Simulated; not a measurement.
## What a trial cell of KSe relaxes into

Level of theory: DFT PBE, scalar-relativistic, plane waves, PAW. Cutoff 420 eV, Γ-centred k mesh, Gaussian smearing, no spin polarisation in the final step.

KSe was placed on the FeSi (B20) structure type (P2_13, No. 198), with K in place of Fe, Se in place of Si, at a guessed volume.

```yaml
crystal:
  lattice:
    - [6.45058, 0.00000, 0.00000]
    - [0.00000, 6.45058, 0.00000]
    - [0.00000, 0.00000, 6.45058]
  atoms:
    - { symbol: K, position: [0.13400, 0.13400, 0.13400] }
    - { symbol: K, position: [0.36600, 0.86600, 0.63400] }
    - { symbol: K, position: [0.63400, 0.36600, 0.86600] }
    - { symbol: K, position: [0.86600, 0.63400, 0.36600] }
    - { symbol: Se, position: [0.84450, 0.84450, 0.84450] }
    - { symbol: Se, position: [0.65550, 0.15550, 0.34450] }
    - { symbol: Se, position: [0.34450, 0.65550, 0.15550] }
    - { symbol: Se, position: [0.15550, 0.34450, 0.65550] }
```

Cell and atoms relax at zero pressure; the relaxation can't lower the symmetry of the start.

The zero of energy is the elements' standard structures at the same level; no fitted shifts are applied.

(1) Which crystal results?

(2) What are its volume, energy, density and gap?

## Answers

(1) It keeps P2_13 (No. 198). The result has the FeSi (B20) structure. Conventional cell: a = 6.335 Å. Around K lie 7 Se at 3.35–3.43 Å and 6 K at 3.93 Å; around Se lie 7 K at 3.35–3.43 Å and 6 Se at 3.91 Å.

```cif
data_structure
_symmetry_space_group_name_H-M 'P2_13'
_symmetry_Int_Tables_number 198
_cell_length_a 6.3354
_cell_length_b 6.3354
_cell_length_c 6.3354
_cell_angle_alpha 90.000
_cell_angle_beta 90.000
_cell_angle_gamma 90.000
_cell_volume 254.29
loop_
_atom_site_label
_atom_site_type_symbol
_atom_site_symmetry_multiplicity
_atom_site_Wyckoff_symbol
_atom_site_fract_x
_atom_site_fract_y
_atom_site_fract_z
_atom_site_occupancy
K1 K 4 a 0.15842 0.15842 0.15842 1
Se1 Se 4 a 0.84886 0.84886 0.84886 1
```

(2) The volume per atom is 31.79 Å³, the density is 3.08 g/cm³ and the energy over the elements is -0.50 eV/atom. The gap on the 6×6×6 mesh is 0 eV (a metal).

The final run used a 6×6×6 mesh on its 8-atom cell and 0.10 eV smearing. The k mesh leaves about 4 meV/atom of noise in metals. Symmetry constrained the relaxation, so the result can be a saddle point.

Cost: 2 runs of about 1.9 core-minutes in all, on Intel Xeon 6975P-C (Granite Rapids) (shared hosts).